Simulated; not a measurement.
The calculation used DFT PBE, scalar-relativistic, plane waves, PAW. All cells share a 420 eV cutoff and Γ-centred k meshes spaced at most about 0.3 Å⁻¹ (about 0.25 or finer for metals, 2π included). No spin polarisation.

Each guess is relaxed in cell and atoms at zero pressure, on a coarse mesh first where it starts far from rest and then on a converged one. The steps can't lower the symmetry of the start, but it can rise. Energies are static (0 K, no zero-point motion).

Two unrelaxed guesses for Ag₃B₄:

Guess 1.

```
Ag B
1.0
     4.26887    0.00000    0.00000
    -2.13443    3.69695    0.00000
     0.00000    0.00000    5.93064
Ag B
3 4
Direct
  0.00000 0.00000 0.00000
  0.33333 0.66667 0.13272
  0.66667 0.33333 0.86728
  0.50000 0.00000 0.50000
  0.00000 0.50000 0.50000
  0.50000 0.50000 0.50000
  0.00000 0.00000 0.50000
```

Guess 2.

```
Ag B
1.0
     2.60440    0.00000    0.00000
    -1.30220    2.25548    0.00000
     0.00000    0.00000   13.86346
Ag B
3 4
Direct
  0.66667 0.33333 0.70111
  0.00000 0.00000 0.00000
  0.33333 0.66667 0.29889
  0.33333 0.66667 0.55166
  0.33333 0.66667 0.85055
  0.66667 0.33333 0.14945
  0.66667 0.33333 0.44834
```

Problem. Where do they end, and which end is lower?

Solution. Guess 1 ends lower, by 0.38 eV/atom. Guess 1: P-3m1 at 13.4 Å³/atom → P-3m1 at 14.5 Å³/atom; Guess 2: P-3m1 at 11.6 Å³/atom → P-3m1 at 12.2 Å³/atom. Counting B atoms around Ag (those within 1.25 times the shortest such distance or 1.15 times the sum of covalent radii, 1.27 where that leaves under three; a plus sign parts nearer from farther groups; the shortest distance is added where it exceeds 1.18 times the sum of covalent radii; a slash parts the counts of unlike sites), the end of guess 1 has Ag 3+3+6 from 3.2 Å/14+24 from 5.2 Å and the end of guess 2 has Ag 6/4+3. The end of guess 1 and the end of guess 2 both hold B–B nets. End of guess 1. Conventional cell: a = 3.377 Å, c = 10.301 Å. Ag on a site of symmetry -3m has 6 Ag at 2.83 Å and 6 Ag at 3.38 Å; Ag on a site of symmetry 3m has 3 Ag at 2.83 Å and 3 B at 3.25 Å; around B on a site of symmetry 2/m lie 6 B at 1.69 Å, 6 B at 2.92 Å and 2 Ag at 3.25 Å; 1 more site not described. End of guess 2. Conventional cell: a = 2.965 Å, c = 11.196 Å. Ag on a site of symmetry 3m has 4 B at 2.33–2.36 Å, 3 B at 2.82 Å and 6 Ag at 2.96 Å; around Ag on a site of symmetry -3m lie 6 B at 2.42 Å and 6 Ag at 2.96 Å; B on its first site is surrounded by 3 B at 1.72 Å, 1 Ag at 2.36 Å and 3 Ag at 2.82 Å; 1 more site not described.

Ends held by symmetry can be saddle points. Even the lowest of the cells shown lies +0.60 eV/atom against the elements. Weakly bound directions are ill-defined at this level, which has no dispersion term (P-3m1 at 14.5 Å³/atom), and this can change margins and order among such cells. Some structure types and database cells were kept out of the candidates from the start, so a known form may be missing.
